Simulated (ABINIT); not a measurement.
Set up this calculation in ABINIT 10.8.3 (patched build), as the native input.

```
Task                : single point
Functional          : PBE
Potentials or basis : PseudoDojo NC SR PBE v0.4.1 standard
Cutoff              : 952 eV
k mesh              : 6 × 6 × 6
Occupations         : fermi-dirac, width 0.05 eV
Spin                : no spin polarisation
```

The system is PdS.

```
Pd S
1.0
     0.00000    2.96096    2.96096
     2.96096    0.00000    2.96096
     2.96096    2.96096    0.00000
Pd S
1 1
Direct
  0.00000 0.00000 0.00000
  0.25000 0.25000 0.25000
```

Measurements of this composition are mostly on another form, of space group No. 84.

These files were run (other wordings do the same):

run.abi

```
# Pseudopotentials
pp_dirpath "./"
pseudos "Pd.upf, S.upf"

# Structure
acell 3*1.0
rprim
     0.0000000000     5.5954124422     5.5954124422
     5.5954124422     0.0000000000     5.5954124422
     5.5954124422     5.5954124422     0.0000000000
ntypat 2
znucl 46 16
natom 2
typat 1 2
xred
     0.0000000000     0.0000000000     0.0000000000
     0.2500000000     0.2500000000     0.2500000000

# Plane-wave basis
ecut 35.0

# k points
kptopt 1
ngkpt 6 6 6
nshiftk 1
shiftk 0.0 0.0 0.0

# Exchange and correlation
ixc 11

# Bands and occupations
nband 16
occopt 3
tsmear 0.05 eV

# SCF cycle
nstep 100
tolvrs 1.0e-10

# Output
iomode 3
prtwf 0
prtden 0
prteig 0
prtebands 0
enunit 2
```

Potentials or basis: PseudoDojo NC SR PBE v0.4.1 standard.

Launch:

```sh
$ mpirun --bind-to none -np 4 abinit run.abi > log 2>&1
```

Results of the run:

```json
{"Band gap on the k mesh": "none (metal or under the smearing width)", "Valence electrons inside the program's atomic spheres": "Pd 15.19; S 3.72"}
```

Run time: 12 s on 4 MPI ranks on Arm Neoverse V1, with other jobs on the host, peak memory 0.32 GiB a rank.
